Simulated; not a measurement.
An ordered 8-atom cell of AlGaP2 on the zincblende lattice (P-4m2): a band-structure calculation in a plane-wave code (PBE). Cell and atoms come from a relaxation with r2SCAN.

Input (YAML):
```yaml
crystal:
  lattice:
    - [3.86733375, 0.0, 0.0]
    - [0.0, 3.86733375, 0.0]
    - [0.0, 0.0, 10.9182176981]
  atoms:
    - { symbol: Al, position: [0.5, 0.0, 0.8744544416] }
    - { symbol: P, position: [0.5, 0.5, 0.0] }
    - { symbol: Al, position: [0.0, 0.5, 0.1255455584] }
    - { symbol: P, position: [0.0, 0.0, 0.2505699479] }
    - { symbol: Ga, position: [0.5, 0.0, 0.3755828053] }
    - { symbol: P, position: [0.5, 0.5, 0.5] }
    - { symbol: Ga, position: [0.0, 0.5, 0.6244171947] }
    - { symbol: P, position: [0.0, 0.0, 0.7494300521] }
kpoints:
  mp_grid: { grid: [6, 6, 2] }
  band_path:
    path:
      - [[0.0, 0.0, 0.0], [0.0, 0.5, 0.0], [0.5, 0.5, 2.384924322165e-33], [0.0, 0.0, 0.0], [-2.818421652677e-51, 0.0, 0.5], [-2.818421652677e-51, 0.5, 0.5], [0.5, 0.5, 0.5], [-2.818421652677e-51, 0.0, 0.5]]
      - [[0.0, 0.5, 0.0], [-2.818421652677e-51, 0.5, 0.5]]
      - [[0.5, 0.5, 2.384924322165e-33], [0.5, 0.5, 0.5]]
    npoints: 10
hamiltonian:
  xc: pbe
scf:
  occupations: { method: fermi_dirac, width: 0.02 }
  n_extra_bands: 6
output:
  forces: true
  stress: true
  eigenvalues: true
```

Run as `dft run input.yaml --threads 2 --pin off --max-ram 29491MiB --backend cpu --events-out ev --progress --plain --runs-dir out`. Wall time 11 s on 2 threads of AMD EPYC 7R13 Processor (Zen 3), with other jobs on the host, load about 0.8 per core; peak host memory 0.67 GiB.

The log, with set-up remarks and timings taken out:
```
scf.n_extra_bands = 6 over 26 filled bands (N_el = 52.0): the run solves 32 bands
Pseudopotential: Al, paw, valence charge 3, recommended cutoff 420 eV (normal)
Pseudopotential: P, paw, valence charge 5, recommended cutoff 420 eV (normal)
Pseudopotential: Ga, paw, valence charge 13, recommended cutoff 420 eV (normal)
Functional definition: PBE
Crystal: 8 atoms, lattice volume = 163.296 Å³
Basis set: ecut = 420 eV, 3245 PW (Γ)
Symmetry: 8 space group operations
Space group: P-4m2 (ITA 115)
k-points: 20 of 72
SCF 1 converged in 7 iterations: F = -11667.956237 eV  dr2 = 1.03e-8
Free energy (F): -11667.956237 eV
Fermi energy:    6.800457 eV
--- Forces (eV/Å), atoms counted from 1 ---
  atom   1  Al      0.00000      0.00000      0.01294
  atom   2  P       0.00000      0.00000      0.00000
  atom   3  Al      0.00000      0.00000    -0.01294
  atom   4  P       0.00000      0.00000    -0.07352
  atom   5  Ga      0.00000      0.00000    -0.01145
  atom   6  P       0.00000      0.00000      0.00000
  atom   7  Ga      0.00000      0.00000      0.01145
  atom   8  P       0.00000      0.00000      0.07352
--- Stress (GPa, compression-positive) ---
        1.905826       0.000000       0.000000
        0.000000       1.905826       0.000000
        0.000000       0.000000       1.886439
  P = ⅓ Tr σ = 1.8994 GPa (18.994 kbar)
```

Levels along the path, in eV from the valence top (v1 is the last filled band, c1 the first empty one):
```csv
point,distance (1/Å),v2,v1,c1,c2
Γ,0.00,0.00,0.00,1.59,2.05
·,0.41,-1.13,-0.21,2.28,2.95
X,0.81,-0.93,-0.93,2.14,2.17
·,1.22,-1.70,-1.70,2.92,2.92
M,1.62,-2.37,-2.37,1.58,1.62
·,2.20,-1.02,-1.01,2.48,3.38
Γ,2.77,0.00,0.00,1.59,2.05
·,2.92,-0.15,-0.15,1.62,2.11
Z,3.06,-0.43,-0.43,1.66,2.00
·,3.47,-0.51,-0.46,2.35,2.55
R,3.87,-0.95,-0.95,2.76,2.83
·,4.28,-1.76,-1.75,2.44,2.50
A,4.69,-2.75,-2.71,2.40,2.66
·,5.26,-1.10,-1.07,3.44,3.52
Z,5.83,-0.43,-0.43,1.66,2.00
X,5.83,-0.93,-0.93,2.14,2.17
·,5.95,-0.94,-0.94,2.33,2.37
·,6.09,-0.95,-0.95,2.74,2.80
R,6.12,-0.95,-0.95,2.76,2.83
M,6.12,-2.37,-2.37,1.58,1.62
·,6.21,-2.43,-2.42,1.69,1.73
·,6.35,-2.66,-2.65,2.24,2.35
A,6.41,-2.75,-2.71,2.40,2.66
```

With PBE the valence top lies at Γ and the conduction bottom at M, 1.58 eV higher; the smallest vertical gap, at Γ, is 1.59 eV. Least and direct gap differ so little that the kind isn't settled. A second conduction valley, at Γ, lies only 14 meV higher, so their order isn't settled. Edges are sought over the mesh and the listed points. With the atoms held, the mean pressure is +1.90 GPa (compression positive). The largest force is 0.07 eV/Å.

Simulation only: spin-unpolarised, and no claim that this is the phase found in nature.
